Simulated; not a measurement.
# AlBO3: the cost of one run

Method: DFT, PBE, plane-wave PAW, default files, scalar-relativistic, as far as a step names no other.

**1. The structure to begin with**

It takes space group R-3c (No. 167, trigonal). Conventional cell: a = 4.464 Å, b = 4.464 Å, c = 13.745 Å, α = 90.00°, β = 90.00°, γ = 120.00°. Al (site symmetry -3) has 6 O at 1.92 Å as nearest neighbours. B (site symmetry 32) has 3 O at 1.38 Å as nearest neighbours. O (site symmetry 2) is surrounded by 1 B at 1.38 Å and 2 Al at 1.92 Å.

As a file:

```xyz
10
Lattice="2.2319 1.2886 4.5817 -2.2319 1.2886 4.5817 0.0000 -2.5772 4.5817" Properties=species:S:1:pos:R:3 pbc="T T T"
Al    0.0000    0.0000    6.8725
Al    0.0000    0.0000    0.0000
B     0.0000    0.0000   10.3088
B     0.0000    0.0000    3.4363
O     0.8520   -1.2886    5.7271
O     0.6899    1.3822    5.7271
O    -1.5420   -0.0936    5.7271
O    -0.8520    1.2886    8.0179
O    -0.6899   -1.3822    8.0179
O     1.5420    0.0936    8.0179
```

The earlier run gave: gap on the mesh 5.94 eV, largest force 0.009 eV/Å, pressure 6.8 GPa.

The printed gradients, by site:

```tsv
site	atoms	first shell	V_zz (10²¹ V/m²)	η	C_Q (MHz)
Al	1, 2	6 O at 1.92 Å	-0.63	0.00	-2.24 (²⁷Al)
B	3, 4	3 O at 1.38 Å	2.82	0.00	2.76 (¹¹B)
O	5, 6, 7, 8, …	1 B at 1.38 Å, 2 Al at 1.92 Å; also 3 B at 2.76–3.08 Å, 2 Al at 3.14 Å	-8.15	0.43	5.04 (¹⁷O)
```

Conventions: |V_zz| ≥ |V_yy| ≥ |V_xx|, η = (V_xx − V_yy)/V_zz, C_Q = eQV_zz/h. Quadrupole moments are those of Pyykkö's year-2017 table.

**2. Trying other settings (accuracy = medium)**

The input, input.yaml:

```yaml
crystal:
  lattice:
    - [2.2319012563, 1.2885887911, 4.58167]
    - [-2.2319012563, 1.2885887911, 4.58167]
    - [0.0, -2.5771775823, 4.58167]
  atoms:
    - { symbol: Al, position: [0.5, 0.5, 0.5] }
    - { symbol: Al, position: [0.0, 0.0, 0.0] }
    - { symbol: B, position: [0.75, 0.75, 0.75] }
    - { symbol: B, position: [0.25, 0.25, 0.25] }
    - { symbol: O, position: [0.4408730155, 0.0591269845, 0.75] }
    - { symbol: O, position: [0.75, 0.4408730155, 0.0591269845] }
    - { symbol: O, position: [0.0591269845, 0.75, 0.4408730155] }
    - { symbol: O, position: [0.5591269845, 0.9408730155, 0.25] }
    - { symbol: O, position: [0.25, 0.5591269845, 0.9408730155] }
    - { symbol: O, position: [0.9408730155, 0.25, 0.5591269845] }
kpoints:
  mp_grid: { grid: [5, 5, 5] }
scf:
  occupations: { method: fermi_dirac, width: 0.02 }
hamiltonian:
  xc: pbe
  pseudopotentials: { kind: paw }
output:
  forces: true
  stress: true
  populations: true
  efg:
    quadrupole_moments_barn: { Al: 0.1466, B: 0.04059, O: -0.02558 }
    contact_densities: true
accuracy: medium
```

On the command line:

```bash
> dft run input.yaml --threads 1 --pin off --max-ram 3072MiB --backend cpu --events-out ev --progress --plain --runs-dir out
```

What time and memory should one allow on 1 thread of Arm Neoverse V1, shared host?

About 5.3 s, with a peak of 0.38 GiB.
